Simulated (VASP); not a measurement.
# CaF2 in VASP: work function with LDA

Aim: the work function of CaF2 with LDA.

Program: VASP 6.6.1. These are calculated values, not measurements. Logs are shortened: lines on timing, memory, paths and dates and some standing lists are left out, and cuts for length are marked.

## 1. The structure

The cell holds a slab with vacuum, 15 atoms: a = 3.771 Å, b = 3.771 Å, c = 27.856 Å, α = 90.00°, β = 90.00°, γ = 120.00°.

The cell was built by a generator and needn't be a form met in nature.

## 2. Work function, LDA

File INCAR:

```
SYSTEM = CaF2
PREC = Accurate
ENCUT = 520
EDIFF = 1E-7
ISMEAR = 0
SIGMA = 0.03
LREAL = .FALSE.
LASPH = .TRUE.
NELM = 60
ALGO = Fast
ISIF = 2
LWAVE = .FALSE.
LCHARG = .TRUE.
LDIPOL = .TRUE.
IDIPOL = 3
DIPOL = 0.5 0.5 0.500
LVHAR = .TRUE.
LVACPOTAV = .TRUE.
KPAR = 4
```

File KPOINTS:

```
Automatic mesh
0
G
  8 8 1
  0 0 0
```

File POSCAR:

```
CaF2                                    
1.0
    3.7711419300      0.0000000000      0.0000000000
   -1.8855709700      3.2659046700      0.0000000000
    0.0000000000      0.0000000000     27.8560865500
  F               Ca            
    10     5
Direct
     0.0000000000000000    0.0000000000000000    0.2509618537753234
     0.3333330000000032    0.6666669999999968    0.3067386534448575
     0.6666669999999968    0.3333330000000032    0.3612632472276662
     0.0000000000000000    0.0000000000000000    0.4169008735023716
     0.3333330000000032    0.6666669999999968    0.4723057350052863
     0.6666669999999968    0.3333330000000032    0.5276942649947137
     0.0000000000000000    0.0000000000000000    0.5830991264976285
     0.3333330000000032    0.6666669999999968    0.6387402827723344
     0.6666669999999968    0.3333330000000032    0.6932613465551424
     0.0000000000000000    0.0000000000000000    0.7490381462246767
     0.6666669999999968    0.3333330000000032    0.2788500781754405
     0.3333330000000032    0.6666669999999968    0.3891915517462500
     0.0000000000000000    0.0000000000000000    0.5000000000000000
     0.6666669999999968    0.3333330000000032    0.6108119782537508
     0.3333330000000032    0.6666669999999968    0.7211499218245665
```

Potentials or basis: VASP PAW LDA potentials, release 64 (F, Ca_sv).

Started as:

```console
cat potpaw_LDA.64/F/POTCAR potpaw_LDA.64/Ca_sv/POTCAR > POTCAR
mpirun -np 4 vasp_std > vasp.out
```

OUTCAR:

```text
SYSTEM = CaF2
   PREC = Accurate
   ENCUT = 520
   EDIFF = 1E-7
   ISMEAR = 0
   LREAL = .FALSE.
   LASPH = .TRUE.
   NELM = 60
   ISIF = 2

 ion  position               nearest neighbor table
   1  0.000  0.000  0.251-  11 2.31  11 2.31  11 2.31
   2  0.333  0.667  0.307-  12 2.30  11 2.31  11 2.31  11 2.31
   3  0.667  0.333  0.361-  11 2.30  12 2.31  12 2.31  12 2.31
   4  0.000  0.000  0.417-  12 2.31  12 2.31  12 2.31  13 2.31
   5  0.333  0.667  0.472-  13 2.31  13 2.31  13 2.31  12 2.32
   6  0.667  0.333  0.528-  13 2.31  13 2.31  13 2.31  14 2.32
   7  0.000  0.000  0.583-  14 2.31  14 2.31  14 2.31  13 2.31
   8  0.333  0.667  0.639-  15 2.30  14 2.31  14 2.31  14 2.31
   9  0.667  0.333  0.693-  14 2.30  15 2.31  15 2.31  15 2.31
  10  0.000  0.000  0.749-  15 2.31  15 2.31  15 2.31
  11  0.667  0.333  0.279-   3 2.30   1 2.31   1 2.31   1 2.31   2 2.31   2 2.31   2 2.31
  12  0.333  0.667  0.389-   2 2.30   4 2.31   4 2.31   4 2.31   3 2.31   3 2.31   3 2.31   5 2.32

  13  0.000  0.000  0.500-   5 2.31   6 2.31   5 2.31   6 2.31   6 2.31   5 2.31   4 2.31   7 2.31

  14  0.667  0.333  0.611-   9 2.30   7 2.31   7 2.31   7 2.31   8 2.31   8 2.31   8 2.31   6 2.32

  15  0.333  0.667  0.721-   8 2.30  10 2.31  10 2.31  10 2.31   9 2.31   9 2.31   9 2.31

  LATTYP: Found a hexagonal cell.
 ALAT       =     3.7711419300
 C/A-ratio  =     7.3866449651

  Lattice vectors:

 A1 = (   3.7711419300,   0.0000000000,   0.0000000000)
 A2 = (  -1.8855709700,   3.2659046700,   0.0000000000)
 A3 = (   0.0000000000,   0.0000000000,  27.8560865500)

Analysis of symmetry for initial positions (statically):
=====================================================================
 Subroutine PRICEL returns:
 Original cell was already a primitive cell.

 Routine SETGRP: Setting up the symmetry group for a
 hexagonal supercell.

 Subroutine GETGRP returns: Found 12 space group operations
 (whereof 12 operations were pure point group operations)
 out of a pool of 24 trial point group operations.

The static configuration has the point symmetry D_3d.

Analysis of symmetry for dynamics (positions and initial velocities):
=====================================================================
 Subroutine PRICEL returns:
 Original cell was already a primitive cell.

 Routine SETGRP: Setting up the symmetry group for a
 hexagonal supercell.

 Subroutine GETGRP returns: Found 12 space group operations
 (whereof 12 operations were pure point group operations)
 out of a pool of 24 trial point group operations.

The dynamic configuration has the point symmetry D_3d.

 Subroutine INISYM returns: Found 12 space group operations
 (whereof 12 operations are pure point group operations),
 and found     1 'primitive' translations

----------------------------------------------------------------------------------------

                                     Primitive cell

  volume of cell :     343.0809

  direct lattice vectors                    reciprocal lattice vectors
     3.771141930  0.000000000  0.000000000     0.265171669  0.153096937  0.000000000
    -1.885570970  3.265904670  0.000000000     0.000000000  0.306193873  0.000000000
     0.000000000  0.000000000 27.856086550     0.000000000  0.000000000  0.035898797

  length of vectors
     3.771141930  3.771141896 27.856086550     0.306193870  0.306193873  0.035898797

  position of ions in fractional coordinates (direct lattice)
     0.000000000  0.000000000  0.250961854
     0.333333000  0.666667000  0.306738653
     0.666667000  0.333333000  0.361263247
     0.000000000  0.000000000  0.416900874
     0.333333000  0.666667000  0.472305735
     0.666667000  0.333333000  0.527694265
     0.000000000  0.000000000  0.583099126
     0.333333000  0.666667000  0.638740283
     0.666667000  0.333333000  0.693261347
     0.000000000  0.000000000  0.749038146
     0.666667000  0.333333000  0.278850078
     0.333333000  0.666667000  0.389191552
     0.000000000  0.000000000  0.500000000
     0.666667000  0.333333000  0.610811978
     0.333333000  0.666667000  0.721149922

  ion indices of the primitive-cell ions
   primitive index   ion index
                 1           1
                 2           2
                 3           3
                 4           4
                 5           5
                 6           6
                 7           7
                 8           8
                 9           9
                10          10
                11          11
                12          12
                13          13
                14          14
                15          15

----------------------------------------------------------------------------------------

 KPOINTS: Automatic mesh

Automatic generation of k-mesh.
 Grid dimensions read from file:
 generate k-points for:    8    8    1

 Generating k-lattice:

  Cartesian coordinates                     Fractional coordinates (reciprocal lattice)
     0.033146459  0.019137117  0.000000000     0.125000000  0.000000000  0.000000000
     0.000000000  0.038274234  0.000000000     0.000000000  0.125000000  0.000000000
     0.000000000  0.000000000  0.035898797     0.000000000  0.000000000  1.000000000

  Length of vectors
     0.038274234  0.038274234  0.035898797

  Shift w.r.t. Gamma in fractional coordinates (k-lattice)
     0.000000000  0.000000000  0.000000000

 Subroutine IBZKPT returns following result:
 ===========================================

 Found     10 irreducible k-points:

 Following reciprocal coordinates:
            Coordinates               Weight
  0.000000  0.000000  0.000000      1.000000
  0.125000 -0.000000  0.000000      6.000000
  0.250000 -0.000000  0.000000      6.000000
  0.375000 -0.000000  0.000000      6.000000
  0.500000 -0.000000  0.000000      3.000000
  0.125000  0.125000  0.000000      6.000000
  0.250000  0.125000  0.000000     12.000000
  0.375000  0.125000  0.000000     12.000000
  0.250000  0.250000  0.000000      6.000000
  0.375000  0.250000  0.000000      6.000000
   k-points           NKPTS =     10   k-points in BZ     NKDIM =     10   number of bands    NBANDS=     72
   number of dos      NEDOS =    301   number of ions     NIONS =     15
   total plane-waves  NPLWV = 164640
   dimension x,y,z NGX =    28 NGY =   28 NGZ =  210
   dimension x,y,z NGXF=    56 NGYF=   56 NGZF=  420
   ions per type =              10   5
   NGX,Y,Z   is equivalent  to a cutoff of  12.34, 12.34, 12.53 a.u.
   NGXF,Y,Z  is equivalent  to a cutoff of  24.69, 24.69, 25.07 a.u.
 SYSTEM =  CaF2
   PREC   = accura    normal or accurate (medium, high low for compatibility)
   ISTART =      0    job   : 0-new  1-cont  2-samecut
   ICHARG =      2    charge: 1-file 2-atom 10-const
   ISPIN  =      1    spin polarized calculation?
   LNONCOLLINEAR =      F non collinear calculations
   LSORBIT =      F    spin-orbit coupling
   LASPH  =      T    aspherical Exc in radial PAW
   ENCUT  =  520.0 eV  38.22 Ry    6.18 a.u.   7.01  7.01 51.79*2*pi/ulx,y,z
   NELM   =     60;   NELMIN=  2; NELMDL= -5     # of ELM steps
   EDIFF  = 0.1E-06   stopping-criterion for ELM
   LREAL  =      F    real-space projection
   EDIFFG = 0.1E-05   stopping-criterion for IOM
   NSW    =      0    number of steps for IOM
   IBRION =     -1    ionic relax: 0-MD 1-quasi-New 2-CG
   NFREE  =      0    steps in history (QN), initial steepest desc. (CG)
   ISIF   =      2    stress and relaxation
   ISYM   =      2    0-nonsym 1-usesym 2-fastsym
   POTIM  = 0.5000    time-step for ionic-motion
   TEBEG  =    0.0;   TEEND  =   0.0 temperature during run
   PSTRESS=    0.0 pullay stress
   NELECT =     120.0000    total number of electrons
   NUPDOWN=      -1.0000    fix difference up-down
   EMIN   =  10.00;   EMAX   =-10.00  energy-range for DOS
   EFERMI =   0.00;   METHOD = LEGACY
   ISMEAR =     0;   SIGMA  =   0.03  broadening in eV -4-tet -1-fermi 0-gaus
   EFERMI_NEDOS =   21; number of points for ismear=-14 and -15
   IALGO  =     68    algorithm
   IMIX   =      4    mixing-type and parameters
     AMIX     =   0.40;   BMIX     =  1.00
     AMIX_MAG =   1.60;   BMIX_MAG =  1.00
  volume/ion in A,a.u.               =      22.87       154.35
  Fermi-wavevector in a.u.,A,eV,Ry     =   1.153461  2.179726 18.102188  1.330473
  Thomas-Fermi vector in A             =   2.290105
   LORBIT       =      0    0 simple, 1 ext, 2 COOP (PROOUT), +10 PAW based schemes
   GGA     = CA    functional components
   LHFCALC =     F    Hartree Fock is set to
   AEXX    =    0.0000 exact exchange contribution
   IVDW    =     0    specifies the selected vdW correction
   LEPSILON=     F    determine dielectric tensor
   LRPA    =     F    only Hartree local field effects (RPA)
 non-spin polarized calculation
 RMM-DIIS sequential band-by-band and
 Gauss-broadening in eV      SIGMA  =   0.03
  energy-cutoff  :      520.00
  volume of cell :      343.08
 maximum number of plane-waves:      9273
 NGX is ok and might be reduce to    28
   NGX = 13   NGY = 13   NGZ =103

 number of electron     120.0000021 magnetization

 dipolmoment           0.000000      0.000000     -0.001280 electrons x Angstroem

 Free energy of the ion-electron system (eV)
  ---------------------------------------------------
  ext. energy  EPLUGINS =         0.00000000
  ---------------------------------------------------
  free energy    TOTEN  =       -94.18155287 eV

  energy without entropy =      -94.18155287  energy(sigma->0) =      -94.18155287

 E-fermi :  -4.1019     XC(G=0):  -6.3432

 val. band max:       -4.2643572316   @ k =   0.5000  -0.0000   0.0000
 cond. band min:       2.6739509940   @ k =   0.0000   0.0000   0.0000
 fundamental gap:      6.9383082256
 Fermi energy:        -4.1018770765

 k-point     1 :       0.0000    0.0000    0.0000
  band No.  band energies     occupation
      1     -39.5901      2.00000
      2     -39.5711      2.00000
      3     -39.4329      2.00000
      4     -39.4059      2.00000
      5     -39.3914      2.00000
      6     -24.2221      2.00000
[... 64 lines left out ...]
     71       5.1775      0.00000
     72       5.2279      0.00000

 k-point     2 :       0.1250   -0.0000    0.0000
  band No.  band energies     occupation
      1     -39.5849      2.00000
      2     -39.5659      2.00000
      3     -39.4264      2.00000
      4     -39.4007      2.00000
      5     -39.3873      2.00000
      6     -24.2132      2.00000
[... 64 lines left out ...]
     71       5.1830      0.00000
     72       5.2546      0.00000

 k-point     3 :       0.2500   -0.0000    0.0000
  band No.  band energies     occupation
      1     -39.5723      2.00000
      2     -39.5533      2.00000
      3     -39.4103      2.00000
      4     -39.3883      2.00000
      5     -39.3776      2.00000
      6     -24.2912      2.00000
[... 514 lines left out ...]
     71       5.6735      0.00000
     72       5.7944      0.00000

 k-point    10 :       0.3750    0.2500    0.0000
  band No.  band energies     occupation
      1     -39.5508      2.00000
      2     -39.5317      2.00000
      3     -39.3795      2.00000
      4     -39.3691      2.00000
      5     -39.3622      2.00000
      6     -24.2227      2.00000
[... 64 lines left out ...]
     71       5.7429      0.00000
     72       5.9319      0.00000

------------------------ aborting loop because EDIFF is reached ----------------------------------------

  FORCE on cell =-STRESS in cart. coord.  units (eV):
  Direction    XX          YY          ZZ          XY          YZ          ZX
  --------------------------------------------------------------------------------------
  -------------------------------------------------------------------------------------
  Total       -2.6488490     -2.6488489     -0.2173840      0.0000000     -0.0000000      0.0000000
  in kB      -12.3700456    -12.3700453     -1.0151769      0.0000000     -0.0000000      0.0000000
  external PRESSURE =      -8.5850893 kB  Pullay stress =       0.0000000 kB

 VOLUME and BASIS-vectors are now :
 -----------------------------------------------------------------------------
  energy-cutoff  :      520.00
  volume of cell :      343.08
      direct lattice vectors                 reciprocal lattice vectors
     3.771141930  0.000000000  0.000000000     0.265171669  0.153096937  0.000000000
    -1.885570970  3.265904670  0.000000000     0.000000000  0.306193873  0.000000000
     0.000000000  0.000000000 27.856086550     0.000000000  0.000000000  0.035898797

 POSITION                                       TOTAL-FORCE (eV/Angst)
 -----------------------------------------------------------------------------------
      0.00000      0.00000      6.99082         0.000000     -0.000000     -0.008921
     -0.00000      2.17727      8.54454        -0.000000      0.000000     -0.003425
      1.88557      1.08863     10.06338        -0.000000     -0.000000     -0.009226
      0.00000      0.00000     11.61323        -0.000000     -0.000000      0.005261
     -0.00000      2.17727     13.15659         0.000000      0.000000     -0.004818
      1.88557      1.08863     14.69950        -0.000000      0.000000      0.004818
      0.00000      0.00000     16.24286        -0.000000      0.000000     -0.005261
     -0.00000      2.17727     17.79280        -0.000000      0.000000      0.009226
      1.88557      1.08863     19.31155         0.000000     -0.000000      0.003425
      0.00000      0.00000     20.86527        -0.000000      0.000000      0.008921
      1.88557      1.08863      7.76767         0.000000      0.000000     -0.003882
     -0.00000      2.17727     10.84135         0.000000      0.000000      0.004820
      0.00000      0.00000     13.92804        -0.000000      0.000000     -0.000000
      1.88557      1.08863     17.01483        -0.000000     -0.000000     -0.004820
     -0.00000      2.17727     20.08841         0.000000     -0.000000      0.003882
 -----------------------------------------------------------------------------------
    total drift:                                0.000000     -0.000000     -0.389669

  FREE ENERGIE OF THE ION-ELECTRON SYSTEM (eV)
  ---------------------------------------------------
  free  energy   TOTEN  =       -94.1815528692 eV

  energy  without entropy=      -94.1815528692  energy(sigma->0) =      -94.18155287

 vacuum level on the upper side and lower side of the slab         4.146         4.165
```

Run time: 3.6 min. Hardware: 4 MPI ranks of Intel Xeon Platinum 8488C (Sapphire Rapids), shared host; peak memory 0.42 GiB.

What came out:

| Property | Result |
| --- | --- |
| Free energy | -94.1816 eV |
| Largest force | 0.009 eV/Å |
| Band gap on the k mesh | 6.94 eV, indirect (least direct gap 7.14 eV) |
| Ionisation potential of the upper face | 8.41 eV |

Forces in eV/Å, atoms in the order of the input:
```
F    0.000  0.000 -0.009
F    0.000  0.000 -0.003
F    0.000  0.000 -0.009
F    0.000  0.000  0.005
F    0.000  0.000 -0.005
F    0.000  0.000  0.005
F    0.000  0.000 -0.005
F    0.000  0.000  0.009
F    0.000  0.000  0.003
F    0.000  0.000  0.009
Ca   0.000  0.000 -0.004
Ca   0.000  0.000  0.005
Ca   0.000  0.000  0.000
Ca   0.000  0.000 -0.005
Ca   0.000  0.000  0.004
```

Levels at points of the mesh, in eV from the valence-band top:
```csv
k point,band 56,band 57,band 58,band 59,band 60,band 61,band 62,band 63,band 64,band 65
"(0.00, 0.00, 0.00)",-0.33,-0.22,-0.22,-0.20,-0.20,6.94,7.00,7.69,8.38,9.16
"(0.50, 0.00, 0.00)",-0.36,-0.28,-0.20,-0.03,0.00,8.05,8.24,8.46,8.75,9.17
```

As with any semilocal functional, this LDA gap is likely too small.
